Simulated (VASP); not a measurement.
# CuAu: convergence, density of states

CuAu, P4/mmm (no. 123), 2 atoms in the cell. R2SCAN; PAW potentials Au, Cu (PBE set). VASP 6.6.1.

Wanted: density of states by 0.5 eV bins within 8 %; centre of the states within 12 eV below the valence top within 0.03 eV; states at the Fermi level within 8 %.

What the run is for: density of states.

Centre of the states within 12 eV below the valence top: counted from the Fermi level.

POSCAR:
```
CuAu
1.0
    2.8107494552      0.0000000000      0.0000000000
    0.0000000000      2.8107494552      0.0000000000
    0.0000000000      0.0000000000      3.6850000000
Au Cu
1 1
Direct
    0.0000000000      0.0000000000      0.0000000000
    0.5000000000      0.5000000000      0.5000000000
```

The series start from Plane-wave cutoff (eV): 340; k-point mesh: 13 × 13 × 10; Energy points (NEDOS): 2001; Occupations for the DOS: ISMEAR=-5; Electronic threshold (eV): 1e-6; Precision mode (PREC): Accurate. Each series keeps the choices made before it, and each single choice may use up half of a tolerance.

## Plane-wave cutoff (eV)

| Plane-wave cutoff (eV) | Density of states by 0.5 eV bins, largest deviation against the largest value | Centre of the states within 12 eV below the valence top (eV) | States at the Fermi level (states/eV/atom) | SCF iterations |
|---|---|---|---|---|
| 240 | 2.6 % | -3.969 | 0.2251 | 16 |
| 300 | 0.95 % | -3.965 | 0.2256 | 16 |
| 340 | 1.1 % | -3.967 | 0.2461 | 16 |
| 380 | 0.68 % | -3.969 | 0.2418 | 16 |
| 470 (reference) | 0 % | -3.967 | 0.2479 | 16 |

## k-point mesh

| k-point mesh | Density of states by 0.5 eV bins, largest deviation against the largest value | Centre of the states within 12 eV below the valence top (eV) | States at the Fermi level (states/eV/atom) | SCF iterations |
|---|---|---|---|---|
| 5 × 5 × 4 | 18 % | -3.897 | 0.2235 | 19 |
| 7 × 7 × 5 | 30 % | -4.020 | 0.2347 | 16 |
| 8 × 8 × 7 | 23 % | -4.001 | 0.2906 | 18 |
| 11 × 11 × 8 | 18 % | -3.971 | 0.2236 | 16 |
| 13 × 13 × 10 | 13 % | -3.967 | 0.2461 | 16 |
| 15 × 15 × 12 | 10 % | -3.948 | 0.3141 | 16 |
| 19 × 19 × 15 | 2.8 % | -3.915 | 0.3116 | 16 |
| 23 × 23 × 18 | 0.81 % | -3.905 | 0.2886 | 16 |
| 28 × 28 × 22 (reference) | 0 % | -3.904 | 0.2888 | 15 |

## Energy points (NEDOS)

| Energy points (NEDOS) | Density of states by 0.5 eV bins, largest deviation against the largest value | Centre of the states within 12 eV below the valence top (eV) | States at the Fermi level (states/eV/atom) | SCF iterations | Time (s) |
|---|---|---|---|---|---|
| 301 | 35 % | -3.767 | 0.3105 | 16 | 590 |
| 501 | 18 % | -3.831 | 0.3291 | 16 | 564 |
| 1001 | 4.5 % | -3.883 | 0.2871 | 16 | 571 |
| 2001 | 0.92 % | -3.905 | 0.2886 | 16 | 643 |
| 4001 (reference) | 0 % | -3.908 | 0.2894 | 16 | 568 |

## Occupations for the DOS

| Occupations for the DOS | Density of states by 0.5 eV bins, largest deviation against the largest value | Centre of the states within 12 eV below the valence top (eV) | States at the Fermi level (states/eV/atom) | SCF iterations | Time (s) |
|---|---|---|---|---|---|
| ISMEAR=-5 | 0 % | -3.905 | 0.2886 | 16 | 643 |
| ISMEAR=-4 | 0.78 % | -3.904 | 0.2882 | 15 | 527 |
| ISMEAR=0 SIGMA=0.05 | 5.4 % | -3.876 | 0.3198 | 16 | 546 |
| ISMEAR=0 SIGMA=0.1 | 4.4 % | -3.878 | 0.3144 | 16 | 582 |
| ISMEAR=-15 SIGMA=0.025 | 0.084 % | -3.905 | 0.2886 | 16 | 592 |
| ISMEAR=1 SIGMA=0.1 | 5.5 % | -3.877 | 0.3261 | 16 | 570 |

## Electronic threshold (eV)

| Electronic threshold (eV) | Density of states by 0.5 eV bins, largest deviation against the largest value | Centre of the states within 12 eV below the valence top (eV) | States at the Fermi level (states/eV/atom) | SCF iterations | Time (s) |
|---|---|---|---|---|---|
| 0.001 | 0.76 % | -3.907 | 0.2878 | 12 | 460 |
| 0.0001 | 0.21 % | -3.904 | 0.2881 | 13 | 648 |
| 1e-5 | 0.092 % | -3.905 | 0.2884 | 15 | 704 |
| 1e-6 (reference) | 0 % | -3.905 | 0.2886 | 16 | 643 |

## Precision mode (PREC)

| Precision mode (PREC) | Density of states by 0.5 eV bins, largest deviation against the largest value | Centre of the states within 12 eV below the valence top (eV) | States at the Fermi level (states/eV/atom) | SCF iterations | Time (s) |
|---|---|---|---|---|---|
| Normal | 0.18 % | -3.908 | 0.2879 | 12 | 344 |
| Accurate (reference) | 0 % | -3.907 | 0.2878 | 12 | 460 |

## Question

The rows run from the loosest to the tightest (no order: occupations for the DOS). For each series: choose the loosest value from which every tighter one stays within half of the tolerance; where there is no order, keep the first row unless others stay within half of the tolerance and take at least 30 % less time, and then take the fastest.

## Answer

- Plane-wave cutoff (eV): 340
- k-point mesh: 23 × 23 × 18
- Energy points (NEDOS): 2001
- Occupations for the DOS: ISMEAR=-5
- Electronic threshold (eV): 0.001
- Precision mode (PREC): Normal

## All choices together

| Input | Density of states by 0.5 eV bins, largest deviation against the largest value | Centre of the states within 12 eV below the valence top (eV) | States at the Fermi level (states/eV/atom) | Time (s) |
|---|---|---|---|---|
| the program's defaults in the DOS step but for cutoff and precision (naive) | 42 % | -4.147 | 0.2865 | 8.2 |
| chosen settings | 0.79 % | -3.908 | 0.2879 | 344 |
| reference settings throughout | 0 % | -3.909 | 0.289 | 2136 |

The tolerance is met.

## The input

INCAR:
```
METAGGA = R2SCAN
ISMEAR = -5
LWAVE = False
LCHARG = False
NBANDS = 27
PREC = Normal
LASPH = True
LREAL = False
ALGO = Normal
EDIFF = 0.001
NELM = 120
GGA_COMPAT = False
ENCUT = 340
LMIXTAU = True
LMAXMIX = 4
NEDOS = 2001
LORBIT = 11
KPAR = 2
```

KPOINTS:
```
Automatic mesh
0
Gamma
  23 23 18
  0 0 0
```

Commands:
```
cat potpaw_PBE.64/Au/POTCAR potpaw_PBE.64/Cu/POTCAR > POTCAR
mpirun -np 2 vasp_std > vasp.out
```

Limits: Spin-orbit coupling is off, though it shifts bands of the heavy elements by a tenth of an eV or more.

The chosen input took VASP 6.6.1 344 s on 2 cores (Intel Xeon Platinum 8259CL @ 2.50GHz (Skylake/Cascade Lake)), a shared host.

## An input that fails: broadening that wipes out the structure

It runs to its end, but against the unchanged starting input it is off by 17 % in the density of states by 0.5 eV bins, 0.083 eV in the centre of the states within 12 eV below the valence top, 12 % in the states at the Fermi level.

Changes against the starting input:
```
- ISMEAR = -5
- NELM = 120
+ ISMEAR = 0
+ NELM = 81
+ SIGMA = 0.5
```
